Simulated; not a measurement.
# ThSb (rocksalt): zero-pressure volume and bulk modulus with RPBE, part 2 of 2

What volume and stiffness does RPBE give for ThSb (rocksalt)?

DFT RPBE, scalar-relativistic, plane waves, PAW. The steps go on from the part before.

**6. Volume × 1.02 of the new zero**

input.yaml

```yaml
crystal:
  lattice:
    - [0.0, 3.2264875266, 3.2264875266]
    - [3.2264875266, 0.0, 3.2264875266]
    - [3.2264875266, 3.2264875266, 0.0]
  atoms:
    - { symbol: Th, position: [0.5, 0.5, 0.5] }
    - { symbol: Sb, position: [0.0, 0.0, 0.0] }
basis:
  ecutwfc: 420
  ecutrho_ratio: 4
kpoints:
  mp_grid: { grid: [6, 6, 6] }
hamiltonian:
  xc: rpbe
scf:
  occupations: { method: gaussian, width: 0.05 }
output:
  forces: true
  stress: true
  eigenvalues: true
```

Launch:

```console
$ dft run input.yaml --threads 4 --pin off --max-ram 6144MiB --backend cpu --events-out ev --progress --plain --runs-dir out
```

Log:

```text
Warning: RAYON_NUM_THREADS=4 ignored (pool sized by the plan → 4); use --threads N
Engine: dft, aarch64-unknown-linux-gnu
Pseudopotentials: kind: paw
Pseudopotential: Th, paw, valence charge 12, recommended cutoff 420 eV (normal), Th.paw
Pseudopotential: Sb, paw, valence charge 15, recommended cutoff 420 eV (normal), Sb.paw
Functional definition: RPBE
  parameter kappa = 0.804
  parameter beta = 0.06672455060314922
  exchange = rpbe_x(kappa = kappa, mu = beta*pi^2/3)
  correlation = pbe_c(beta = beta)
Crystal: 2 atoms, lattice volume = 67.177 Å³
Basis set: ecut = 420 eV, 1363 PW (Γ), exchange–correlation on 64×64×64 points (8 copies of the dense FFT grid, shifted against one another)
Bands: 18, of which v1, the nominal top of the filled ones, is band 14 counted from 1 (13 counted from 0)
Symmetry: 48 space group operations
Space group: Fm-3m (ITA 225), of the structure as read, at distance tolerance 4.1e-5 Å
k-points: 16 of 216
Non-local potential: Th, projectors of the file, l = 0: 3, l = 1: 2, l = 2: 2, l = 3: 3
Non-local potential: Sb, projectors of the file, l = 0: 2, l = 1: 2, l = 2: 2, l = 3: 2
PAW form: soft (Blöchl's): semilocal exchange-correlation on the pseudo side does not see the compensation charge
PAW frozen core: Th, regenerated for the run's functional, and the local potential with it (the file was generated under x = pbe(κ = 0.804, μ = 0.2195149727645171), c = pbe(β = 0.06672455060314922))
PAW frozen core: Sb, regenerated for the run's functional, and the local potential with it (the file was generated under x = pbe(κ = 0.804, μ = 0.2195149727645171), c = pbe(β = 0.06672455060314922))
PAW one-centre angular grid: Th, 590 points (default); XC on 64 Gauss nodes
PAW one-centre angular grid: Sb, 590 points (default); XC on 64 Gauss nodes
Initial density: superposition of atomic densities (neutral atoms: chi_scale 0, normalization atom), corrected by the library's trained network
Initial wavefunctions: pseudopotential atomic-orbital guess
Functional: x = rpbe, c = pbe(β = 0.06672455060314922)
SCF iter   1: F=—  HF=-19746.804990 eV  |F-HF|=—  |Δ(HF+E_count)|=         —  Δρ=2.36e-3  dr2=1.44e-3  ethr=1.77e-3  ⟨swp⟩=5.6  Hψ=1277  notcnv=0
preconditioner: auto → none  [insulator: Δε(μ)=0.113 eV  Ē_g=4.961 eV  σ=0.050 eV  W_gap=0.59  n_scr=14 (ndim 8)  ℏωp=13.6 eV  f_vac=0.000  D(μ)=0.69/eV (n_scr^D=0)  ε∞_Penn≈8.5]
SCF iter   2: F=—  HF=-19746.803946 eV  |F-HF|=—  |Δ(HF+E_count)|=   1.04e-3  Δρ=7.62e-4  dr2=1.83e-4  ethr=5.34e-6  ⟨swp⟩=2.0  Hψ=659  notcnv=0  defer=1
SCF iter   3: F=—  HF=-19746.804072 eV  |F-HF|=—  |Δ(HF+E_count)|=   1.26e-4  Δρ=4.02e-4  dr2=5.79e-5  ethr=6.79e-7  ⟨swp⟩=2.0  Hψ=492  notcnv=0  defer=1
SCF iter   4: F=—  HF=-19746.804116 eV  |F-HF|=—  |Δ(HF+E_count)|=   4.39e-5  Δρ=1.54e-4  dr2=1.96e-5  ethr=2.14e-7  ⟨swp⟩=2.0  Hψ=409  notcnv=0  defer=1
SCF iter   5: F=—  HF=-19746.804113 eV  |F-HF|=—  |Δ(HF+E_count)|=   2.50e-6  Δρ=2.30e-5  dr2=3.49e-7  ethr=7.27e-8  ⟨swp⟩=2.0  Hψ=396  notcnv=0  defer=1
SCF iter   6: F=-19746.804113 eV  HF=-19746.804113 eV  |F-HF|=3.11e-9  |Δ(HF+E_count)|=   6.55e-8  Δρ=3.78e-6  dr2=3.68e-9  ethr=3.70e-10  ⟨swp⟩=7.1  Hψ=1409  notcnv=0
SCF 1 converged in 6 iterations: F = -19746.804113 eV  dr2 = 3.68e-9
SCF converged after 6 iterations
Free energy (F): -19746.804113 eV
Harris-Foulkes:  -19746.804113 eV  (|F-HF|=3.11e-9)
Internal energy: -19746.803251 eV  (E = F + TS)
E sigma→0 (E₀):  -19746.803682 eV
Entropy (-TS):   -0.000863 eV (-0.431 meV/atom)
Fermi energy:    12.224214 eV
--- Per-component energies (eV) ---
  E_band       = -183.513445
  E_kinetic    = 430.094713
  E_local      = -2068.582204  (includes V_loc(G=0)·N_el)
  E_nonlocal   = 522.017314
  E_hartree    = 874.527362
  E_xc         = -526.426311
  E_vxc        = -271.540111  (∫ρ·V_xc dr)
  E_paw        = -16653.059035  (= ΣΔE_a)
  E_vpaw       = -544.556285  (= ΣTr[D̂ρ^β])
  E_aug_tail   = -0.000002  (compensation charges beyond the density's cutoff)
  E_ewald      = -2325.327409
  E_core_change = -0.047679  (= ΣΔE_core)
  E_smearing   = -0.000863  (= −TS)
  E_closure    = -0.000000  (closes the sum)
  Σ components = -19746.804113   (vs F -19746.804113, Δ=0.00e0)
--- Forces (eV/Å), atoms counted from 1 ---
  atom   1  Th     0.00000000    -0.00000000     0.00000000
  atom   2  Sb    -0.00000000     0.00000000     0.00000000
  max |Σ_I F_I| component: 6.48e-30 eV/Å
--- Stress (GPa, compression-positive) ---
       -1.431160       0.000000       0.000000
        0.000000      -1.431160      -0.000000
        0.000000       0.000000      -1.431160
  P = ⅓ Tr σ = -1.4312 GPa (-14.312 kbar)
--- Band table (eV; the first three rows and the last of 16) ---
  k-point 0: bands = ["-28.2188", "-16.4732", "-16.4732", "-16.4353", "-16.4353", "-16.4353", "-6.0189", "-6.0189", "-6.0189", "1.9514", "10.9925", "10.9925", "10.9925", "12.2153", "12.2153", "12.2153", "13.0054", "13.0054"]
  k-point 1: bands = ["-28.2164", "-16.4740", "-16.4740", "-16.4352", "-16.4349", "-16.4349", "-6.1170", "-6.0200", "-6.0200", "2.2978", "9.8027", "10.3440", "10.3440", "12.1792", "12.4942", "12.4942", "13.3652", "13.3652"]
  k-point 2: bands = ["-28.2117", "-16.4758", "-16.4758", "-16.4349", "-16.4340", "-16.4340", "-6.3007", "-6.0222", "-6.0222", "3.0963", "8.1812", "9.5647", "9.5647", "12.4277", "13.0072", "13.0072", "13.5905", "13.5905"]
  k-point 15: bands = ["-28.2071", "-16.4738", "-16.4695", "-16.4353", "-16.4330", "-16.4318", "-6.2535", "-6.1713", "-6.1359", "2.9431", "9.3477", "9.7025", "9.8750", "11.9833", "13.0975", "13.4314", "13.5009", "13.5573"]
```

Run time: 0.56 s. Hardware: 4 threads of Arm Neoverse V2, shared host; peak memory 0.35 GiB.

Read off: volume 33.588 Å³/atom, pressure -1.43 GPa, no gap.

**7. Volume × 0.96 of the new zero**

Changes to input.yaml since step 6:

```diff
@@ -2,5 +2,5 @@
   lattice:
-    - [0.0, 3.2264875266, 3.2264875266]
-    - [3.2264875266, 0.0, 3.2264875266]
-    - [3.2264875266, 3.2264875266, 0.0]
+    - [0.0, 3.1619403855, 3.1619403855]
+    - [3.1619403855, 0.0, 3.1619403855]
+    - [3.1619403855, 3.1619403855, 0.0]
   atoms:
```

Launch:

```console
$ dft run input.yaml --threads 4 --pin off --max-ram 6144MiB --backend cpu --events-out ev --progress --plain --runs-dir out
```

Log:

```text
Warning: RAYON_NUM_THREADS=4 ignored (pool sized by the plan → 4); use --threads N
[... 9 set-up lines as earlier in the session ...]
Crystal: 2 atoms, lattice volume = 63.225 Å³
Basis set: ecut = 420 eV, 1243 PW (Γ), exchange–correlation on 60×60×60 points (8 copies of the dense FFT grid, shifted against one another)
Bands: 18, of which v1, the nominal top of the filled ones, is band 14 counted from 1 (13 counted from 0)
[... 2 set-up lines as earlier in the session ...]
k-points: 16 of 216
[... 10 set-up lines as earlier in the session ...]
SCF iter   1: F=—  HF=-19746.784551 eV  |F-HF|=—  |Δ(HF+E_count)|=         —  Δρ=2.27e-3  dr2=1.23e-3  ethr=1.77e-3  ⟨swp⟩=5.8  Hψ=1290  notcnv=0
preconditioner: auto → none  [insulator: Δε(μ)=0.142 eV  Ē_g=5.152 eV  σ=0.050 eV  W_gap=0.65  n_scr=14 (ndim 8)  ℏωp=14.0 eV  f_vac=0.000  D(μ)=0.71/eV (n_scr^D=0)  ε∞_Penn≈8.4]
SCF iter   2: F=—  HF=-19746.783437 eV  |F-HF|=—  |Δ(HF+E_count)|=   1.11e-3  Δρ=7.98e-4  dr2=2.09e-4  ethr=4.55e-6  ⟨swp⟩=2.0  Hψ=671  notcnv=0  defer=2
SCF iter   3: F=—  HF=-19746.783550 eV  |F-HF|=—  |Δ(HF+E_count)|=   1.12e-4  Δρ=4.17e-4  dr2=6.62e-5  ethr=7.75e-7  ⟨swp⟩=2.6  Hψ=494  notcnv=0  defer=2
SCF iter   4: F=—  HF=-19746.783587 eV  |F-HF|=—  |Δ(HF+E_count)|=   3.78e-5  Δρ=1.42e-4  dr2=1.01e-5  ethr=2.45e-7  ⟨swp⟩=2.0  Hψ=409  notcnv=0  defer=2
SCF iter   5: F=—  HF=-19746.783588 eV  |F-HF|=—  |Δ(HF+E_count)|=   5.26e-7  Δρ=1.90e-5  dr2=2.03e-7  ethr=3.73e-8  ⟨swp⟩=2.0  Hψ=467  notcnv=0  defer=2
SCF iter   6: F=-19746.783588 eV  HF=-19746.783588 eV  |F-HF|=2.86e-9  |Δ(HF+E_count)|=   5.13e-8  Δρ=3.94e-6  dr2=2.93e-9  ethr=3.70e-10  ⟨swp⟩=6.9  Hψ=1306  notcnv=0
SCF 1 converged in 6 iterations: F = -19746.783588 eV  dr2 = 2.93e-9
SCF converged after 6 iterations
Free energy (F): -19746.783588 eV
Harris-Foulkes:  -19746.783588 eV  (|F-HF|=2.86e-9)
Internal energy: -19746.782696 eV  (E = F + TS)
E sigma→0 (E₀):  -19746.783142 eV
Entropy (-TS):   -0.000892 eV (-0.446 meV/atom)
Fermi energy:    13.073229 eV
--- Per-component energies (eV) ---
  E_band       = -159.288755
  E_kinetic    = 432.922429
  E_local      = -2000.026079  (includes V_loc(G=0)·N_el)
  E_nonlocal   = 522.260751
  E_hartree    = 851.694014
  E_xc         = -527.685471
  E_vxc        = -273.263930  (∫ρ·V_xc dr)
  E_paw        = -16653.104538  (= ΣΔE_a)
  E_vpaw       = -544.568344  (= ΣTr[D̂ρ^β])
  E_aug_tail   = -0.000002  (compensation charges beyond the density's cutoff)
  E_ewald      = -2372.796121
  E_core_change = -0.047679  (= ΣΔE_core)
  E_smearing   = -0.000892  (= −TS)
  E_closure    = -0.000000  (closes the sum)
  Σ components = -19746.783588   (vs F -19746.783588, Δ=0.00e0)
--- Forces (eV/Å), atoms counted from 1 ---
  atom   1  Th     0.00000000    -0.00000000     0.00000000
  atom   2  Sb    -0.00000000     0.00000000    -0.00000000
  max |Σ_I F_I| component: 9.14e-30 eV/Å
--- Stress (GPa, compression-positive) ---
        3.356286      -0.000000       0.000000
       -0.000000       3.356286      -0.000000
        0.000000      -0.000000       3.356286
  P = ⅓ Tr σ = 3.3563 GPa (33.563 kbar)
--- Band table (eV; the first three rows and the last of 16) ---
  k-point 0: bands = ["-27.1385", "-15.6080", "-15.6080", "-15.5630", "-15.5630", "-15.5630", "-4.9700", "-4.9700", "-4.9700", "2.6267", "11.8640", "11.8640", "11.8640", "13.0595", "13.0595", "13.0595", "13.9565", "13.9565"]
  k-point 1: bands = ["-27.1351", "-15.6092", "-15.6092", "-15.5629", "-15.5624", "-15.5624", "-5.0993", "-4.9705", "-4.9705", "3.0272", "10.6335", "11.1638", "11.1638", "13.0314", "13.3658", "13.3658", "14.3760", "14.3760"]
  k-point 2: bands = ["-27.1284", "-15.6116", "-15.6116", "-15.5626", "-15.5612", "-15.5612", "-5.3372", "-4.9714", "-4.9714", "3.9468", "8.9323", "10.3307", "10.3307", "13.3085", "13.9507", "13.9507", "14.6505", "14.6505"]
  k-point 15: bands = ["-27.1220", "-15.6089", "-15.6024", "-15.5630", "-15.5600", "-15.5583", "-5.2707", "-5.1651", "-5.1209", "3.7139", "10.1511", "10.6039", "10.7060", "12.8550", "14.0697", "14.4613", "14.5411", "14.6100"]
```

It took 0.58 s on 4 threads of Arm Neoverse V2, shared host; peak memory 0.35 GiB.

Read off: volume 31.613 Å³/atom, pressure 3.36 GPa, metallic.

**8. Volume × 1.04 of the new zero**

Changes to input.yaml since step 7:

```diff
@@ -2,5 +2,5 @@
   lattice:
-    - [0.0, 3.1619403855, 3.1619403855]
-    - [3.1619403855, 0.0, 3.1619403855]
-    - [3.1619403855, 3.1619403855, 0.0]
+    - [0.0, 3.2474393314, 3.2474393314]
+    - [3.2474393314, 0.0, 3.2474393314]
+    - [3.2474393314, 3.2474393314, 0.0]
   atoms:
```

Launch:

```console
$ dft run input.yaml --threads 4 --pin off --max-ram 6144MiB --backend cpu --events-out ev --progress --plain --runs-dir out
```

Log:

```text
Warning: RAYON_NUM_THREADS=4 ignored (pool sized by the plan → 4); use --threads N
[... 9 set-up lines as earlier in the session ...]
Crystal: 2 atoms, lattice volume = 68.494 Å³
Basis set: ecut = 420 eV, 1363 PW (Γ), exchange–correlation on 64×64×64 points (8 copies of the dense FFT grid, shifted against one another)
Bands: 18, of which v1, the nominal top of the filled ones, is band 14 counted from 1 (13 counted from 0)
[... 2 set-up lines as earlier in the session ...]
k-points: 16 of 216
[... 10 set-up lines as earlier in the session ...]
SCF iter   1: F=—  HF=-19746.787671 eV  |F-HF|=—  |Δ(HF+E_count)|=         —  Δρ=2.37e-3  dr2=1.51e-3  ethr=1.77e-3  ⟨swp⟩=5.6  Hψ=1279  notcnv=0
preconditioner: auto → none  [insulator: Δε(μ)=0.104 eV  Ē_g=4.901 eV  σ=0.050 eV  W_gap=0.57  n_scr=14 (ndim 8)  ℏωp=13.5 eV  f_vac=0.000  D(μ)=0.69/eV (n_scr^D=0)  ε∞_Penn≈8.5]
SCF iter   2: F=—  HF=-19746.786815 eV  |F-HF|=—  |Δ(HF+E_count)|=   8.56e-4  Δρ=7.61e-4  dr2=1.79e-4  ethr=5.60e-6  ⟨swp⟩=2.0  Hψ=658  notcnv=0
SCF iter   3: F=—  HF=-19746.786944 eV  |F-HF|=—  |Δ(HF+E_count)|=   1.30e-4  Δρ=4.06e-4  dr2=5.49e-5  ethr=6.63e-7  ⟨swp⟩=2.0  Hψ=491  notcnv=0  defer=1
SCF iter   4: F=—  HF=-19746.786994 eV  |F-HF|=—  |Δ(HF+E_count)|=   5.01e-5  Δρ=1.57e-4  dr2=2.48e-5  ethr=2.03e-7  ⟨swp⟩=2.0  Hψ=409  notcnv=0
SCF iter   5: F=—  HF=-19746.786989 eV  |F-HF|=—  |Δ(HF+E_count)|=   4.73e-6  Δρ=2.47e-5  dr2=4.02e-7  ethr=9.17e-8  ⟨swp⟩=2.0  Hψ=380  notcnv=0  defer=1
SCF iter   6: F=-19746.786989 eV  HF=-19746.786989 eV  |F-HF|=3.12e-9  |Δ(HF+E_count)|=   6.75e-8  Δρ=3.57e-6  dr2=3.45e-9  ethr=3.70e-10  ⟨swp⟩=7.4  Hψ=1438  notcnv=0
SCF 1 converged in 6 iterations: F = -19746.786989 eV  dr2 = 3.45e-9
SCF converged after 6 iterations
Free energy (F): -19746.786989 eV
Harris-Foulkes:  -19746.786989 eV  (|F-HF|=3.12e-9)
Internal energy: -19746.786129 eV  (E = F + TS)
E sigma→0 (E₀):  -19746.786559 eV
Entropy (-TS):   -0.000860 eV (-0.430 meV/atom)
Fermi energy:    11.960657 eV
--- Per-component energies (eV) ---
  E_band       = -191.021450
  E_kinetic    = 429.253460
  E_local      = -2090.408884  (includes V_loc(G=0)·N_el)
  E_nonlocal   = 521.963583
  E_hartree    = 881.866255
  E_xc         = -526.037917
  E_vxc        = -271.007983  (∫ρ·V_xc dr)
  E_paw        = -16653.050066  (= ΣΔE_a)
  E_vpaw       = -544.552940  (= ΣTr[D̂ρ^β])
  E_aug_tail   = -0.000002  (compensation charges beyond the density's cutoff)
  E_ewald      = -2310.324879
  E_core_change = -0.047679  (= ΣΔE_core)
  E_smearing   = -0.000860  (= −TS)
  E_closure    = -0.000000  (closes the sum)
  Σ components = -19746.786989   (vs F -19746.786989, Δ=0.00e0)
--- Forces (eV/Å), atoms counted from 1 ---
  atom   1  Th     0.00000000     0.00000000     0.00000000
  atom   2  Sb    -0.00000000     0.00000000     0.00000000
  max |Σ_I F_I| component: 4.60e-30 eV/Å
--- Stress (GPa, compression-positive) ---
       -2.708594      -0.000000      -0.000000
        0.000000      -2.708594      -0.000000
        0.000000      -0.000000      -2.708594
  P = ⅓ Tr σ = -2.7086 GPa (-27.086 kbar)
--- Band table (eV; the first three rows and the last of 16) ---
  k-point 0: bands = ["-28.5539", "-16.7422", "-16.7422", "-16.7064", "-16.7064", "-16.7064", "-6.3448", "-6.3448", "-6.3448", "1.7436", "10.7235", "10.7235", "10.7235", "11.9536", "11.9536", "11.9536", "12.7116", "12.7116"]
  k-point 1: bands = ["-28.5518", "-16.7429", "-16.7429", "-16.7062", "-16.7060", "-16.7060", "-6.4345", "-6.3460", "-6.3460", "2.0744", "9.5463", "10.0911", "10.0911", "11.9145", "12.2236", "12.2236", "13.0523", "13.0523"]
  k-point 2: bands = ["-28.5476", "-16.7445", "-16.7445", "-16.7060", "-16.7051", "-16.7051", "-6.6033", "-6.3484", "-6.3484", "2.8369", "7.9507", "9.3284", "9.3284", "12.1540", "12.7135", "12.7135", "13.2624", "13.2624"]
  k-point 15: bands = ["-28.5434", "-16.7427", "-16.7390", "-16.7063", "-16.7043", "-16.7032", "-6.5611", "-6.4854", "-6.4525", "2.7054", "9.1008", "9.4284", "9.6194", "11.7147", "12.7952", "13.1118", "13.1781", "13.2311"]
```

Run time: 0.58 s. Hardware: 4 threads of Arm Neoverse V2, shared host; peak memory 0.35 GiB.

This gives: volume 34.247 Å³/atom, pressure -2.71 GPa, no gap.

**9. Energy and pressure against volume**

Energies have the smearing extrapolated to zero and count from the lowest point.

```
volume (Å³/atom)  energy (meV/atom)  pressure (GPa)
          31.613              13.27            3.36
          32.271               3.19            1.58
          32.930               0.00           -0.01
          33.588               3.00           -1.43
          34.247              11.56           -2.71
```

volume (Å³/atom), energy (meV/atom) and a bar:
```
    31.61       13.3 ##############################
    32.27        3.2 #######
    32.93        0.0 
    33.59        3.0 #######
    34.25       11.6 ##########################
```

**10. Results**

This closing draws on all 2 parts.

| quantity | value |
| --- | --- |
| V0 | 32.928 Å³/atom |
| B0 | 75 GPa |
| gap on the mesh | none (metal) |
| time in all | 4 s |

**Reading.** RPBE puts the minimum at 32.93 Å³/atom, +4.5 % from the cell given, which stood at 2.1 GPa under PBE, with a bulk modulus of 75 GPa. The PAW datasets were made for PBE. Spin–orbit coupling is left out, though the cell holds Th; in elements this heavy it can shift levels and gaps by tenths of an eV.
